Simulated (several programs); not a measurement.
## What each method gives for TiSeTe (Janus 2H monolayer)

A free-standing Janus 2H monolayer of TiSeTe, relaxed with r2SCAN in the unnamed code, was computed with several methods. In-plane lattice: a = 3.632 Å, b = 3.632 Å, γ = 120.0°; thickness between the outer nuclei 3.34 Å. Ti has 3 Se at 2.56 Å and 3 Te at 2.82 Å; Se has 3 Ti at 2.56 Å; Te has 3 Ti at 2.82 Å. Values at 0 K without nuclear motion; spin polarisation is off, and the phase may be a hypothetical one.

```
CELL_PARAMETERS angstrom
3.63204 0.00000 0.00000
-1.81602 3.14544 0.00000
0.00000 0.00000 31.28143
ATOMIC_POSITIONS crystal
Ti 0.33333 0.66667 0.29219
Se 0.66667 0.33333 0.33889
Te 0.66667 0.33333 0.23205
```
The sheet repeats along a and b alone.

Gaps and times are for a single point on this cell. Times are rough, from shared hosts (AMD EPYC 9R45 96-Core Processor; Arm Neoverse V1), and each method has its own mesh and cell size. A dagger marks a closed or tiny gap in a crystal that DFT finds insulating: a failure of the method or a wrong SCF state. PM6 (MOPAC), PM7 (MOPAC), GFN1-xTB (tblite), GFN2-xTB (tblite) treat a cluster of cells at its zone centre, which samples few k points: where these miss a band edge, the gap comes out too large for that reason alone. Gaps from k meshes are read at a limited set of points (mesh, symmetry points, PBE's band edges), so each method's own least gap may be somewhat smaller. xTB and the PM methods were fitted mostly to molecules, and can miss a solid's gap by electronvolts. Minimal bases can be far off for gaps. Times of the plane-wave rungs are withheld (a dash), since they come from other jobs, hosts and meshes; the meshes of hybrids and Hartree-Fock don't converge their gaps to the digits shown. GLLB-SC's gap includes the derivative discontinuity. d marks a direct gap, i an indirect one (no mark: not told apart), a dash a value that wasn't computed or didn't pass its checks.

| method | kind | gap (eV) | atoms computed | processor time |
| --- | --- | --- | --- | --- |
| GFN1-xTB (tblite) | tight binding | 0.28† | cluster | – |
| GFN2-xTB (tblite) | tight binding | 0.10† | cluster | – |
| PM7 (MOPAC) | semi-empirical | 4.93 | cluster | – |
| light PBE (260 eV, its own mesh) | light plane-wave | 0.24 i | 3 | 5.8 s |
| LDA | semilocal | 0.17 i | 3 | – |
| PBE/single zeta (GPAW) | small basis | 0.47 i | 3 | – |
| PBE | semilocal | 0.24 i | 3 | – |
| PM6 (MOPAC) | semi-empirical | 3.06 | cluster | – |
| PBE+SOC | semilocal | 0.14 i | 3 | – |
| r2SCAN | semilocal | 0.49 i | 3 | – |
| GLLB-SC (GPAW) | model potential | 0.62 | 3 | – |
| HSE06 | hybrid | 0.94 i | 3 | – |
| PBE0 | hybrid | 1.63 i | 3 | – |
| Hartree-Fock | exact exchange | 6.26 i | 3 | – |
| r2SCAN0 | hybrid | 1.82 i | 3 | – |
| HSE06+SOC | hybrid | 0.84 i | 3 | – |

Against HSE06 (0.94 eV) and with closed or daggered gaps left aside, the nearest gap at the points sampled is that of HSE06+SOC (-0.10 eV) and the farthest that of Hartree-Fock (+5.32 eV). HSE06 is only a yardstick of convenience, and nearness to it can be luck.

Only the rows marked +SOC include spin-orbit coupling.
